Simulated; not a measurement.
# ZnF2

```xyz
3
Lattice="3.1774 0.0000 0.0000 -1.5887 2.7517 0.0000 0.0000 0.0000 5.1019" Properties=species:S:1:pos:R:3 pbc="T T T"
Zn    0.0000    0.0000    0.0000
F     0.0000    1.8345    0.9778
F     1.5887    0.9172    4.1242
```

Atom numbers follow the list: Zn1, F2, F3.

The cell was built from the CdI2 type and relaxed in the same program, and has space group P-3m1; it needn't be a known or the stable phase.

All numbers are computed: DFT, PBE, all-electron LAPW, scalar-relativistic; DFT, PBE, PAW with the program's default frozen-core files, scalar-relativistic; DFT, PBE, all-electron PAW with datasets made for the crystal, scalar-relativistic.

For LAPW: a Γ-centred 14×14×8 k mesh, Fermi–Dirac smearing of 0.05 eV, basis error target 1 meV/atom, no spin polarisation. PAW takes a cutoff of 420 eV at this cell. The crystal-made all-electron datasets (AE datasets) take a cutoff of 400 eV at this cell. The runs share mesh, smearing and spin set-up. Values come from LAPW unless marked.

```yaml
Band_gap: 4.19 eV
Bader_charges_from_the_PAW_run: Zn1 +1.45, F2 -0.73 e
Pressure_at_this_cell: -0.06 GPa
Volume_per_atom: 14.87 Å³
```

(1) Give the computed value. Stress xx, yy, zz (compression positive).

(2) Give the computed value. Field gradients Vzz (crystal-made datasets).

(3) Predict this quantity. Löwdin charges (with 0.14 e of the cell spilling out of the atomic basis, so their sizes and signs hang on that basis).

## Answers

(1) -0.09, -0.09, 0.01 GPa.

(2) Zn1 3.99 (η = 0.00), F2 -4.57 (η = 0.00) in 10²¹ V/m².

(3) Zn1 1.52, F2 -0.69 e.

Timing: 3 timed runs behind this (inputs of 3 atoms) took 30 to 77 s of wall time each, on one thread (processor not recorded). The program was a development build.
